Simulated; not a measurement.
Computed with an electronic-structure code, DFT PBE, scalar-relativistic, plane waves, PAW. All cells share a 420 eV cutoff and Γ-centred k meshes spaced about 0.3 Å⁻¹ or finer (0.25 for metals, 2π included). No spin polarisation.

Temperature and zero-point effects are left out.

Compare these two cells of Li5Ge2N, each relaxed at this level.

A.

```
CELL_PARAMETERS angstrom
3.92199 0.00000 0.00000
-1.96099 3.39654 0.00000
0.00000 0.00000 9.29746
ATOMIC_POSITIONS crystal
Li 0.00000 0.00000 0.79788
Li 0.00000 0.00000 0.20212
Li 0.33333 0.66667 0.01854
Li 0.66667 0.33333 0.98146
Li 0.00000 0.00000 0.50000
Ge 0.33333 0.66667 0.41686
Ge 0.66667 0.33333 0.58313
N 0.00000 0.00000 0.00000
```

B.

```
CELL_PARAMETERS angstrom
2.00818 1.15942 8.38167
-2.00818 1.15942 8.38167
0.00000 -2.31885 8.38167
ATOMIC_POSITIONS crystal
Li 0.42527 0.42527 0.42527
Li 0.82435 0.82435 0.82435
Li 0.57473 0.57473 0.57473
Li 0.17565 0.17565 0.17565
Li 0.00000 0.00000 0.00000
Ge 0.69636 0.69636 0.69636
Ge 0.30364 0.30364 0.30364
N 0.50000 0.50000 0.50000
```

Question: Which would you expect to be lower, and how large is the difference?

Answer: B is lower, by 47 meV/atom. A has space group P-3m1 (No. 164), 15.5 Å³/atom and no gap on its mesh; B has space group R-3m (No. 166), 14.6 Å³/atom and no gap. Counting Ge or Li atoms around N (for each partner element, those within 1.25 times its shortest distance or 1.15 times the sum of covalent radii, where it is the nearest in units of that sum or under 1.3; a plus sign parts groups by distance over the sum of covalent radii), A and B both have N 2+6. The denser one is the lower, and pressure would at first widen the difference. Both come from trial cells of a structure search, whose lowest cell (Cm, 14.3 Å³/atom) lies 88 meV/atom below the lower of the two.

With atoms moved at random, B came back. A had no clear such test and can be a saddle point. Some structure types and database cells were kept out of the candidates from the start, so a known form may be missing.

Timing: 3 of the runs behind this (PBE cell relaxation; inputs of 8 atoms) took 33 s to 1.9 min of wall time each, on one thread of AMD EPYC 9R45 (Zen 5). Launch command: `dft run input.yaml --threads 1 --pin off --max-ram 2560MiB --backend cpu --events-out ev --progress --plain --runs-dir out`. The hosts were shared, and the program was a development build.
